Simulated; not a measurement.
Ribbons are cut from the relaxed MoS2 monolayer (P-6m2, bond 2.41 Å, gap on the mesh 1.66 eV); N counts dimer lines (armchair) or zigzag chains, and the edge energy is per length, the mean of both edges over the sheet.

Method: DFT PBE, scalar-relativistic, plane waves, PAW.

Cutoff 420 eV, Gaussian smearing of 0.05 eV, energies at zero smearing, symmetry of each start kept, collinear spin where a moment is listed.

| start | atoms | k mesh | edge energy (eV/Å) | period (Å) | gap on the mesh (eV) | size of the moment (μB per cell) |
| --- | --- | --- | --- | --- | --- | --- |
| zigzag, N = 5, edge spins started opposed | 15 | 1×1×17 | 0.695 | 3.142 | 0 | 0.41 |
| armchair, N = 5 | 15 | 1×1×6 | 0.720 | 5.443 | 0.52 | - |

Edges run without spin may have a lower magnetic state.

Cost: 2 runs of about 56 core-minutes in all, on Intel Xeon Platinum 8375C (Ice Lake) (shared hosts).